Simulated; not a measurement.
ThOs₂ in the MgCu2-type structure

**The experiment.** The Crystallography Open Database holds a cell as deposited of cubic ThOs2 (space group Fd-3m), temperature not stated (1972): a = 7.703 Å, 19.04 Å³/atom.

The computed numbers are results of PBE, scalar-relativistic (no spin polarisation) in a plane-wave PAW code at 420 eV, Γ-centred 8×8×8 mesh, 0.05 eV Gaussian smearing. The datasets are the program's generated set soft_2.

```xyz
6
Lattice="0.0000 3.8616 3.8616 3.8616 0.0000 3.8616 3.8616 3.8616 0.0000" Properties=species:S:1:pos:R:3 pbc="T T T"
Th    5.7924    5.7924    5.7924
Th    3.8616    3.8616    3.8616
Os    0.9654    0.9654    0.9654
Os    0.9654    2.8962    2.8962
Os    2.8962    0.9654    2.8962
Os    2.8962    2.8962    0.9654
```

The start was a prototype's sites filled with these elements; the Crystallography Open Database holds the compound in this structure.

The geometry was relaxed with PBE and stays fixed; the gap of the first row includes a band path, the others are on their meshes. A negative pressure means that the level wants a smaller cell.

```
level  k-mesh  gap (eV)  P (GPa)  f electrons (Löwdin)  rough cost (core-min)
  PBE   8×8×8     metal      0.0                  0.74                      –
```

Task: One more run on this cell gave a gap of zero (metallic), a pressure of 0.6 GPa. Which level was it?
A. r²SCAN (8×8×8, 500 eV)
B. PBEsol (8×8×8)
C. PBE with spin–orbit coupling (8×8×8)
D. LDA (8×8×8)

Result: C.

Task: One more run on this cell gave a gap of zero (metallic), a pressure of -7.2 GPa. Which level was it?
A. PBEsol (8×8×8)
B. PBE with spin–orbit coupling (8×8×8)
C. LDA (8×8×8)
D. r²SCAN (8×8×8, 500 eV)

Result: A.

The levels offered and not asked for:
```csv
level,k-mesh,gap (eV),P (GPa),f electrons (Löwdin),rough cost (core-min)
r²SCAN,"8×8×8, 500 eV",metal,-2.5,0.71,0.6
LDA,8×8×8,metal,-10.7,0.74,0.24
```

**Why the levels differ.**

To first order a pressure P at this geometry moves the equilibrium volume by ΔV/V ≈ P/B0, with B0 = 211 GPa from PBE's equation of state: r²SCAN −2.49/211.4 = −1.2 %, about 19.0 Å³/atom; PBEsol −7.19/211.4 = −3.4 %, about 18.5 Å³/atom; LDA −10.74/211.4 = −5.1 %, about 18.2 Å³/atom (from 19.19). These are estimates, not relaxations.

The database's cell has 19.04 Å³/atom; among these estimates r²SCAN comes closest, with PBE about as close.

The pressures rise from LDA over PBEsol to PBE. The gradient terms favour an uneven density and so weaken the binding; PBEsol's are smaller than PBE's, and LDA has none.

**Comparison.** The computed cell (7.723 Å, 19.19 Å³/atom) differs from the database's by +0.8 % in volume, about +0.3 % in length. PBE usually overestimates volumes by a few per cent.

Pressures are a third of the stress tensor's trace; costs are rough, on shared cores (Arm Neoverse V1).
